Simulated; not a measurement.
Level of theory: DFT PBE, scalar-relativistic, plane waves, PAW. All cells share a 420 eV cutoff and Γ-centred k meshes spaced at most about 0.3 Å⁻¹ (about 0.25 or finer for metals, 2π included). No spin polarisation.

Temperature and zero-point effects are left out.

Question: Order these relaxed structures of MgZn₃Te₄ by energy, lowest first, with the energy over the lowest of them.
A.

```cif
data_structure
_symmetry_space_group_name_H-M 'P4/mmm'
_symmetry_Int_Tables_number 123
_cell_length_a 4.1175
_cell_length_b 4.1175
_cell_length_c 11.6876
_cell_angle_alpha 90.000
_cell_angle_beta 90.000
_cell_angle_gamma 90.000
_cell_volume 198.15
loop_
_atom_site_label
_atom_site_type_symbol
_atom_site_symmetry_multiplicity
_atom_site_Wyckoff_symbol
_atom_site_fract_x
_atom_site_fract_y
_atom_site_fract_z
_atom_site_occupancy
Mg1 Mg 1 c 0.50000 0.50000 0.00000 1
Zn1 Zn 2 g 0.00000 0.00000 0.74638 1
Zn2 Zn 1 d 0.50000 0.50000 0.50000 1
Te1 Te 1 a 0.00000 0.00000 0.00000 1
Te2 Te 2 h 0.50000 0.50000 0.25602 1
Te3 Te 1 b 0.00000 0.00000 0.50000 1
```

B.

```cif
data_structure
_symmetry_space_group_name_H-M 'P-43m'
_symmetry_Int_Tables_number 215
_cell_length_a 6.2646
_cell_length_b 6.2646
_cell_length_c 6.2646
_cell_angle_alpha 90.000
_cell_angle_beta 90.000
_cell_angle_gamma 90.000
_cell_volume 245.85
loop_
_atom_site_label
_atom_site_type_symbol
_atom_site_symmetry_multiplicity
_atom_site_Wyckoff_symbol
_atom_site_fract_x
_atom_site_fract_y
_atom_site_fract_z
_atom_site_occupancy
Mg1 Mg 1 a 0.00000 0.00000 0.00000 1
Zn1 Zn 3 c 0.00000 0.50000 0.50000 1
Te1 Te 4 e 0.25674 0.25674 0.74326 1
```

Answer: B (0 meV/atom), A (245 meV/atom). Forms: B P-43m; A P4/mmm. Counting Te atoms around Mg and Zn (those within 1.25 times the shortest such distance or 1.15 times the sum of covalent radii, 1.27 where that leaves under three): B has Mg 4, Zn 4; A has Mg 6, Zn 6. Both come from invented guesses. Shaken at random and relaxed again, B came back.

Spin–orbit coupling, which can matter for Te, is left out. Cells without such a test can be saddle points. Some types were kept out of the candidates beforehand, so the set may lack a known form.
